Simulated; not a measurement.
**Structure optimisation: arsenic, bcc**

Theory: DFT, r2SCAN, plane waves (500 eV) with PAW, scalar-relativistic. The PAW files were generated under PBE, with cores re-solved for the functional.

k-point mesh 13×13×13, Fermi-Dirac smearing 0.1 eV, no spin polarisation. Cell and atoms relax.

Starting structure:

```
As
1.0
    -1.66011    1.66011    1.66011
     1.66011   -1.66011    1.66011
     1.66011    1.66011   -1.66011
As
1
Direct
  0.00000 0.00000 0.00000
```

Question: What cell does the relaxation end in?

Answer: Im-3m with a = 3.351 Å; 18.81 Å³ per atom against 18.30 at the start (2.8 %).

Question: How much energy does the relaxation gain?

Answer: 3.7 meV per atom.

Run time: the r2SCAN relaxation behind this took 17 s of wall time on one thread of Intel Xeon Platinum 8259CL (Skylake/Cascade Lake). The host was shared, and the program was a development build.
